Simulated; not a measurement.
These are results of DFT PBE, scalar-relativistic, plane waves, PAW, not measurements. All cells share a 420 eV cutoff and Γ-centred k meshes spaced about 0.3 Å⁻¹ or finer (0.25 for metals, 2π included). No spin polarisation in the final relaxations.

These are static total energies at zero pressure. All come from trial cells, and lower structures may exist.

Task: These unrelaxed guesses for Cu₅SnO₂ are each relaxed within their symmetry. Order them by the energy at which they end, lowest first.
A.

```cif
data_structure
_symmetry_space_group_name_H-M 'P-3m1'
_symmetry_Int_Tables_number 164
_cell_length_a 2.9000
_cell_length_b 2.9000
_cell_length_c 14.4000
_cell_angle_alpha 90.000
_cell_angle_beta 90.000
_cell_angle_gamma 120.000
_cell_volume 104.88
loop_
_atom_site_label
_atom_site_type_symbol
_atom_site_symmetry_multiplicity
_atom_site_Wyckoff_symbol
_atom_site_fract_x
_atom_site_fract_y
_atom_site_fract_z
_atom_site_occupancy
Cu1 Cu 2 d 0.66667 0.33333 0.80000 1
Cu2 Cu 2 d 0.66667 0.33333 0.35000 1
Cu3 Cu 1 b 0.00000 0.00000 0.50000 1
Sn1 Sn 1 a 0.00000 0.00000 0.00000 1
O1 O 2 d 0.66667 0.33333 0.93000 1
```

B.

```cif
data_structure
_symmetry_space_group_name_H-M 'I4/mmm'
_symmetry_Int_Tables_number 139
_cell_length_a 3.7500
_cell_length_b 3.7500
_cell_length_c 14.9000
_cell_angle_alpha 90.000
_cell_angle_beta 90.000
_cell_angle_gamma 90.000
_cell_volume 209.53
loop_
_atom_site_label
_atom_site_type_symbol
_atom_site_symmetry_multiplicity
_atom_site_Wyckoff_symbol
_atom_site_fract_x
_atom_site_fract_y
_atom_site_fract_z
_atom_site_occupancy
Cu1 Cu 8 g 0.00000 0.50000 0.12200 1
Cu2 Cu 2 b 0.50000 0.50000 0.00000 1
Sn1 Sn 2 a 0.00000 0.00000 0.00000 1
O1 O 4 e 0.50000 0.50000 0.18000 1
```

C.

```cif
data_structure
_symmetry_space_group_name_H-M 'P6/mmm'
_symmetry_Int_Tables_number 191
_cell_length_a 4.0708
_cell_length_b 4.0708
_cell_length_c 8.6801
_cell_angle_alpha 90.000
_cell_angle_beta 90.000
_cell_angle_gamma 120.000
_cell_volume 124.57
loop_
_atom_site_label
_atom_site_type_symbol
_atom_site_symmetry_multiplicity
_atom_site_Wyckoff_symbol
_atom_site_fract_x
_atom_site_fract_y
_atom_site_fract_z
_atom_site_occupancy
Cu1 Cu 4 h 0.33333 0.66667 0.74590 1
Cu2 Cu 1 a 0.00000 0.00000 0.00000 1
Sn1 Sn 1 b 0.00000 0.00000 0.50000 1
O1 O 2 d 0.33333 0.66667 0.50000 1
```

Result: A (ends in P-3m1, 0 meV/atom), B (ends in I4/mmm, 79 meV/atom), C (ends in P6/mmm, 106 meV/atom).

In P-3m1, I4/mmm, P6/mmm an odd number of electrons in the primitive cell allows no gap without spin; a larger cell or a magnetic state could open one. No Hubbard U is applied to the 3d shell of Cu. Cells relaxed within their symmetry can be saddle points. Some structure types and database cells were kept out of the candidates from the start, so a known form may be missing.

Time and hardware: 6 of the runs behind this (PBE cell relaxation; inputs of 8 atoms) took 2.6 to 7 min of wall time each (median 3 min), on one thread of Intel Xeon Platinum 8488C (Sapphire Rapids). Launch command: `dft run input.yaml --threads 1 --pin off --max-ram 2560MiB --backend cpu --events-out ev --progress --plain --runs-dir out`. The hosts were shared, and the program was a development build.
